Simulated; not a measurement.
input.yaml

```yaml
crystal:
  lattice:
    - [6.1401258338, 0.0, 0.0]
    - [-3.0700629169, 5.3175049545, 0.0]
    - [0.0, 0.0, 3.6414294959]
  atoms:
    - { symbol: Na, position: [1.0, 1.0, 0.0] }
    - { symbol: Na, position: [0.3333333333, 0.6666666667, 0.5] }
    - { symbol: Na, position: [0.6666666667, 0.3333333333, 0.5] }
hamiltonian:
  xc: revpbe
  pseudopotentials:
    kind: paw
    paw:
      Na: "pseudopotentials/Na.paw"
basis:
  ecutwfc: 420
  fft_grid_basis: typed
kpoints:
  mp_grid: { grid: [8, 8, 11], shift: [0, 0, 0] }
magnetization:
  spin_polarized: false
scf:
  occupations: { method: fermi_dirac, width: 0.1 }
```

and its output:

```
Engine: dft, aarch64-unknown-linux-gnu
Pseudopotentials: kind: paw
Pseudopotential: Na, paw, valence charge 9, recommended cutoff 420 eV (normal) 
Functional definition: revPBE
  parameter kappa = 1.245
  parameter beta = 0.06672455060314922
  exchange = pbe_x(kappa = kappa, mu = beta*pi^2/3)
  correlation = pbe_c(beta = beta)
Crystal: 3 atoms, lattice volume = 118.893 Å³
Basis set: ecut = 420 eV, 2299 PW (Γ)
Bands: 18, of which v1, the nominal top of the filled ones, is band 14 counted from 1 (13 counted from 0)
Symmetry: 24 space group operations
Space group: P6/mmm (ITA 191), of the structure as read, at distance tolerance 4.9e-5 Å
k-points: 60 of 704
Non-local potential: Na, projectors of the file, l = 0: 3, l = 1: 2, l = 2: 1
PAW form: soft (Blöchl's): semilocal exchange-correlation on the pseudo side does not see the compensation charge
PAW frozen core: Na, regenerated for the run's functional, and the local potential with it (the file was generated under x = pbe(κ = 0.804, μ = 0.2195149727645171), c = pbe(β = 0.06672455060314922))
PAW one-centre angular grid: Na, 110 points (default); XC on 64 Gauss nodes
Initial density: superposition of atomic densities (neutral atoms: chi_scale 0, normalization atom), corrected by the library's trained network
Initial wavefunctions: pseudopotential atomic-orbital guess
Functional: x = revpbe(κ = 1.245, μ = 0.2195149727645171), c = pbe(β = 0.06672455060314922)
SCF iter   1: F=—  HF=-4465.122692 eV  |F-HF|=—  |Δ(HF+E_count)|=         —  Δρ=2.21e-3  dr2=2.75e-3  ethr=1.77e-3  ⟨swp⟩=4.1  Hψ=4496  notcnv=0
SCF iter   2: F=—  HF=-4465.120638 eV  |F-HF|=—  |Δ(HF+E_count)|=   2.05e-3  Δρ=5.39e-4  dr2=3.26e-4  ethr=1.02e-5  ⟨swp⟩=2.0  Hψ=2342  notcnv=0
SCF iter   3: F=—  HF=-4465.120836 eV  |F-HF|=—  |Δ(HF+E_count)|=   1.98e-4  Δρ=2.95e-4  dr2=1.27e-4  ethr=1.21e-6  ⟨swp⟩=1.0  Hψ=1080  notcnv=0
SCF iter   4: F=—  HF=-4465.120932 eV  |F-HF|=—  |Δ(HF+E_count)|=   9.53e-5  Δρ=6.36e-5  dr2=9.42e-6  ethr=4.70e-7  ⟨swp⟩=1.9  Hψ=1175  notcnv=0
SCF iter   5: F=—  HF=-4465.120934 eV  |F-HF|=—  |Δ(HF+E_count)|=   2.09e-6  Δρ=1.43e-5  dr2=1.96e-7  ethr=3.49e-8  ⟨swp⟩=3.0  Hψ=1844  notcnv=0
SCF iter   6: F=-4465.120934 eV  HF=-4465.120934 eV  |F-HF|=3.92e-9  |Δ(HF+E_count)|=   1.19e-7  Δρ=3.01e-6  dr2=2.28e-8  ethr=3.70e-10  ⟨swp⟩=2.0  Hψ=2135  notcnv=0
SCF 1 converged in 6 iterations: F = -4465.120934 eV  dr2 = 2.28e-8
SCF converged after 6 iterations
Free energy (F): -4465.120934 eV
Harris-Foulkes:  -4465.120934 eV  (|F-HF|=3.92e-9)
Internal energy: -4465.069974 eV  (E = F + TS)
E sigma→0 (E₀):  -4465.095454 eV
Entropy (-TS):   -0.050959 eV (-16.986 meV/atom)
Fermi energy:    1.578782 eV
--- Per-component energies (eV) ---
  E_band       = -729.877973
  E_kinetic    = 360.301896
  E_local      = -4391.300787  (includes V_loc(G=0)·N_el)
  E_nonlocal   = 344.604841
  E_hartree    = 1611.297472
  E_xc         = -115.689208
  E_vxc        = -147.759169  (∫ρ·V_xc dr)
  E_paw        = -794.354250  (= ΣΔE_a)
  E_vpaw       = -118.317475  (= ΣTr[D̂ρ^β])
  E_aug_tail   = -0.000105  (compensation charges beyond the density's cutoff)
  E_ewald      = -1479.875725
  E_core_change = -0.054109  (= ΣΔE_core)
  E_smearing   = -0.050959  (= −TS)
  E_closure    = -0.000000  (closes the sum)
  Σ components = -4465.120934   (vs F -4465.120934, Δ=0.00e0)
```

Launched by

```sh
dft run input.yaml --threads 2 --pin off --max-ram 5120MiB --backend cpu --events-out ev --progress --plain --runs-dir out
```

On 2 threads of Arm Neoverse V1 (shared host) this took about 2.1 s of wall time and 4.1 s of CPU time.
